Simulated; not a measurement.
## Polymorphs and borrowed structures of NaSrI3

NaSrI3 was placed in 5 structures, borrowed from other compounds or built from prototypes, and relaxed with PBEsol and then r2SCAN+rVV10 in a PAW code, symmetry kept. Energies are static, from a final single point; gaps are the least over its mesh and special points. All cells are spin-unpolarised, without nuclear motion, and some may be hypothetical.

```json
{"start": "KNbO3 type (No. 160)", "ends in": "R3m", "volume (Å³/atom)": "53.77", "energy, r2SCAN+rVV10 (meV/atom)": "84", "gap, r2SCAN+rVV10 (eV)": "3.79", "shaken (PBEsol)": "falls 57 meV"}
{"start": "KVCl3 type (No. 194)", "ends in": "P6_3/mmc", "volume (Å³/atom)": "48.21", "energy, r2SCAN+rVV10 (meV/atom)": "170", "gap, r2SCAN+rVV10 (eV)": "2.80", "shaken (PBEsol)": "not tested"}
{"start": "BiSbTe3 type (No. 160)", "ends in": "R3m", "volume (Å³/atom)": "41.91", "energy, r2SCAN+rVV10 (meV/atom)": "0", "gap, r2SCAN+rVV10 (eV)": "3.52", "shaken (PBEsol)": "falls 62 meV"}
{"start": "KZnF3 type (No. 221)", "ends in": "Pm-3m", "volume (Å³/atom)": "51.05", "energy, r2SCAN+rVV10 (meV/atom)": "177", "gap, r2SCAN+rVV10 (eV)": "2.95", "shaken (PBEsol)": "falls 136 meV"}
{"start": "cubic perovskite", "ends in": "Pm-3m", "volume (Å³/atom)": "51.06", "energy, r2SCAN+rVV10 (meV/atom)": "177", "gap, r2SCAN+rVV10 (eV)": "2.95", "shaken (PBEsol)": "falls 209 meV"}
```
Energies count from the lowest cell; the last column tells what a randomly displaced small cell does when relaxed without symmetry, which tests only the distortions that fit it.

Of the symmetric cells the lowest is the one started from BiSbTe3 type (No. 160), which ends in R3m (No. 160), 84 meV an atom below the next (KNbO3 type (No. 160)). With PBEsol alone and the shaken cells counted, the lowest of the cells computed is the shaken one from BiSbTe3 type (No. 160) (Cm), about 62 meV an atom below the lowest symmetric cell, that from BiSbTe3 type (No. 160). Other structures, not tried here, could lie lower.

The start from cubic perovskite relaxes into the same structure as KZnF3 type (No. 221). The cells shaken are PBEsol's, whose volumes can differ from those tabled by ten per cent. The falls are PBEsol's, in meV an atom on the shaken cell's own mesh; a cell that falls isn't a minimum, and its place in the table may change once it distorts.

The cells in order of energy (the first three):
- BiSbTe3 type (No. 160): R3m, 41.91 Å³ an atom. Around Sr lie 6 I at 3.26–3.35 Å; around Na lie 6 I at 2.95–3.81 Å; around I lie 3 Sr at 3.35 Å and 3 Na at 3.81 Å; around I lie 3 Na at 2.95 Å; around I lie 3 Sr at 3.26 Å.
- KNbO3 type (No. 160): R3m, 53.77 Å³ an atom. Around Na lie 3 I at 3.12 Å; around Sr lie 6 I at 3.21–3.26 Å; around I lie 1 Na at 3.12 Å and 2 Sr at 3.21–3.26 Å.
- KVCl3 type (No. 194): P6_3/mmc, 48.21 Å³ an atom. Na is surrounded by 6 I at 4.18 Å; Sr is surrounded by 6 I at 3.23 Å; I is surrounded by 2 Sr at 3.23 Å and 2 Na at 4.18 Å.

The lowest symmetric cell:
```xyz
5
Lattice="2.4312 1.4036 10.2343 -2.4312 1.4036 10.2343 0.0000 -2.8073 10.2343" Properties=species:S:1:pos:R:3 pbc="T T T"
Sr    0.0000    0.0000   18.4858
Na    0.0000    0.0000   12.6599
I     0.0000    0.0000   30.5517
I     0.0000    0.0000   23.8106
I     0.0000    0.0000    6.6003
```

No spin-orbit coupling is included; it can move band edges with weight on the heavy atoms by tenths of an eV.

For some runs the program warns that the potential is rough where the density is thin, which bears on empty states near the vacuum.

Wall-clock times: r2SCAN+rVV10 single point (5 runs, 5 to 10 atoms), 14 to 80 s each on 2 to 4 threads; r2SCAN+rVV10 relaxation (5 runs, 5 to 10 atoms), 46 s to 2.9 min each on 2 to 4 threads; PBEsol relaxation (9 runs, 5 to 20 atoms), 13 s to 18 min each on 2 to 4 threads, plus one NVIDIA H100 GPU for one of the runs. They ran on 2 to 4 threads of various AMD EPYC and Arm Neoverse processors, plus one NVIDIA H100 GPU for one of the runs. Launch command of the longest: `dft run input.yaml --threads 2 --pin off --max-ram 2211MiB --backend cpu --events-out ev --progress --plain --runs-dir out`. The times give a sense of scale, and aren't a controlled comparison. The hosts were shared, so the times are rough. The program was a development build.
